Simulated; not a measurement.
Sr2SO as one 4-atom ordering (P4/mmm) on the rocksalt lattice, relaxed with r2SCAN. It is tetragonal, P4/mmm (No. 123); a = 4.021 Å, c = 5.692 Å in the conventional setting, 23.01 Å³ an atom. O has 6 Sr at 2.84–2.85 Å; Sr has 4 S at 2.84 Å and 2 O at 2.85 Å; S has 6 Sr at 2.84–2.85 Å; Sr has 4 O at 2.84 Å and 2 S at 2.85 Å.

```cif
data_structure
_symmetry_space_group_name_H-M 'P4/mmm'
_symmetry_Int_Tables_number 123
_cell_length_a 4.0209
_cell_length_b 4.0209
_cell_length_c 5.6919
_cell_angle_alpha 90.000
_cell_angle_beta 90.000
_cell_angle_gamma 90.000
_cell_volume 92.02
loop_
_atom_site_label
_atom_site_type_symbol
_atom_site_symmetry_multiplicity
_atom_site_Wyckoff_symbol
_atom_site_fract_x
_atom_site_fract_y
_atom_site_fract_z
_atom_site_occupancy
O1 O 1 a 0.00000 0.00000 0.00000 1
Sr1 Sr 1 b 0.00000 0.00000 0.50000 1
S1 S 1 d 0.50000 0.50000 0.50000 1
Sr2 Sr 1 c 0.50000 0.50000 0.00000 1
```

3 runs of the program on this cell differ in the functional (and in the settings that go with it). Levels are in eV from each run's valence top; v1 is the last filled band, c1 the first empty one.

Run A, mean stress -0.2 GPa (compression positive):
```
point     v2     v1    c1    c2
    Γ   0.00   0.00  3.41  4.27
    X  -0.60  -0.46  5.69  6.82
    M  -0.29  -0.17  3.64  3.64
    Z  -0.12  -0.12  3.78  5.50
```

Run B, mean stress -0.3 GPa (compression positive):
```
point     v2     v1    c1    c2
    Γ   0.00   0.00  4.14  4.98
    X  -0.62  -0.48  6.44  7.57
    M  -0.29  -0.18  4.36  4.36
    Z  -0.13  -0.13  4.52  6.23
```

Run C, mean stress +0.7 GPa (compression positive):
```
point     v2     v1    c1    c2
    Γ   0.00   0.00  2.20  2.99
    X  -0.56  -0.43  4.36  5.42
    M  -0.26  -0.13  2.40  2.40
    Z  -0.10  -0.10  2.56  4.11
```

Q: Match the runs to PBE, HSE06, PBE0.

A: A is HSE06, B is PBE0, C is PBE. In order of the gap: PBE 2.20, HSE06 3.41, PBE0 4.14 eV.

Simulation only: spin-unpolarised, and no claim that this is the phase found in nature.

The stress of a hybrid is loosely converged in these runs.

The meshes of the hybrids are coarse, so their gaps aren't converged to the digits shown.

Wall-clock times with 4 atoms in the input: PBE band structure, 11 s; PBE relaxation, 34 s; r2SCAN relaxation, 46 s; PBE0 single point, 3.5 min; HSE06 single point, 3.6 min. They ran on 2 threads (processor not recorded). This isn't a like-for-like benchmark. The program was a development build.
